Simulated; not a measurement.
**As$_{2}$Ru single point**

Input file of the program:

```yaml
crystal:
  lattice:
    - [5.43211, 0.0, 0.0]
    - [0.0, 6.213574, 0.0]
    - [0.0, 0.0, 3.024174]
  atoms:
    - { symbol: Ru, position: [0.0, 0.0, 0.0] }
    - { symbol: Ru, position: [0.5, 0.5, 0.5] }
    - { symbol: As, position: [0.1701, 0.3671, 0.0] }
    - { symbol: As, position: [0.8299, 0.6329, 0.0] }
    - { symbol: As, position: [0.6701, 0.1329, 0.5] }
    - { symbol: As, position: [0.3299, 0.8671, 0.5] }
  symmetry: { tolerance: 0.0003 }
kpoints:
  mp_grid: { grid: [5, 4, 8], shift: [0, 0, 0] }
  band_path:
    path:
      - [0.0, 0.0, 0.0]
      - [0.5, 0.0, 0.0]
      - [0.5, 0.5, 0.0]
      - [0.0, 0.5, 0.0]
      - [0.0, 0.0, 0.0]
      - [0.0, 0.0, 0.5]
      - [0.5, 0.0, 0.5]
      - [0.5, 0.5, 0.5]
      - [0.0, 0.5, 0.5]
    npoints: 6
magnetization:
  spin_polarized: false
scf:
  occupations: { method: tetrahedron }
  lower_state_search: "off"
  max_iter: 200
hamiltonian:
  pseudopotentials: { kind: paw }
  xc: pbe
basis:
  ecutwfc: 420
  fft_grid_basis: typed
output:
  forces: true
  stress: true
  eigenvalues: true
  bader: true
  populations: true
  elf: true
  write_potential: true
  volumetric_format: npy
  dos:
    e_range: [-12, 8]
    de: 0.05
    projected: { site_lists: { As: [As], Ru: [Ru] } }
checkpoint:
  read: saved_state
```

The run starts from an earlier solution of this cell. 

Excerpt of what it printed:

```
band count auto-derived: 57 (N_el = 92.0; filled up to band 46; 56 by the electrons, moments and atoms)
Pseudopotentials: kind: paw
Pseudopotential: Ru, paw, valence charge 16, recommended cutoff 420 eV (normal), Ru.paw
Pseudopotential: As, paw, valence charge 15, recommended cutoff 420 eV (normal), As.paw
Functional definition: PBE
  exchange = pbe_x(kappa = kappa, mu = beta*pi^2/3)
  correlation = pbe_c(beta = beta)
Crystal: 6 atoms, lattice volume = 102.074 Å³
Basis set: ecut = 420 eV, 1989 PW (Γ), exchange–correlation on 80×90×48 points (8 copies of the dense FFT grid, shifted against one another)
Bands: 57, of which v1, the nominal top of the filled ones, is band 46 counted from 1 (45 counted from 0)
Symmetry: 8 space group operations
Space group: Pnnm (ITA 58), of the structure as read, at distance tolerance 1.4e-3 Å
k-points: 45 of 160
Initial density: read from a saved state, or passed on in memory by an earlier SCF of this step, an earlier step, the calling program or the single point that the run made first
Functional: x = pbe(κ = 0.804, μ = 0.2195), c = pbe(β = 0.0667)
SCF iter   1: F=—  Δρ=8.84e-4  dr2=5.88e-4
SCF iter   2: F=—  Δρ=4.41e-4  dr2=1.24e-4
SCF iter   3: F=—  Δρ=2.44e-4  dr2=2.98e-5
SCF iter   4: F=—  Δρ=1.10e-4  dr2=5.96e-6
SCF iter   5: F=—  Δρ=2.66e-5  dr2=4.94e-7
SCF iter   6: F=-31184.2059 eV  Δρ=5.89e-6  dr2=2.83e-8
Free energy (F): -31184.2059 eV
Harris-Foulkes:  -31184.2059 eV  (|F-HF|=1.16e-8)
Internal energy: -31184.2059 eV  (E = F + TS)
E sigma→0 (E₀):  -31184.2059 eV
Fermi energy:    14.6875 eV
--- Per-component energies (eV) ---
  E_band       = -1008.5694
  E_kinetic    = 1445.8618
  E_local      = -9019.3949  (includes V_loc(G=0)·N_el)
  E_nonlocal   = -1991.4277
  E_hartree    = 4438.2725
  E_xc         = -700.0828
  E_vxc        = -798.6593  (∫ρ·V_xc dr)
  E_paw        = -14266.4017  (= ΣΔE_a)
  E_vpaw       = 478.5104  (= ΣTr[D̂ρ^β])
  E_aug_tail   = -0.0004  (compensation charges beyond the density's cutoff)
  E_ewald      = -11091.0328
  E_smearing   =  0.0000  (= −TS)
--- Forces (eV/Å), atoms counted from 1 ---
  atom   1  Ru     0.0000     0.0000     0.0000
  atom   2  Ru     0.0000     0.0000     0.0000
  atom   3  As     0.0689    -0.1833     0.0000
  atom   4  As    -0.0689     0.1833     0.0000
  atom   5  As     0.0689     0.1833     0.0000
  atom   6  As    -0.0689    -0.1833     0.0000
--- Stress (GPa, compression-positive) ---
        2.9047       0.0000       0.0000
        0.0000       2.0877       0.0000
        0.0000       0.0000      -0.0944
  P = ⅓ Tr σ = 1.6327 GPa (16.327 kbar)
--- Löwdin populations: 6 sites ---
  site symbol       q [e]
     0     Ru     15.9298
     1     Ru     15.9298
     2     As     14.9513
     3     As     14.9513
     4     As     14.9513
     5     As     14.9513
  spilling = 0.0036 (of n_electrons = 92.0000)
```

Absolute energies hang on the potentials; compare differences alone.

Origin: a known structure type with other elements, at an estimated volume, so it need not be a known compound. Caveats: empty levels are not fully converged; forces and stress under tetrahedra may miss the slope of the energy.

Timing: the run behind this (6 atoms in its input) took 93 s of wall time on one thread (processor not recorded). The program was a development build.
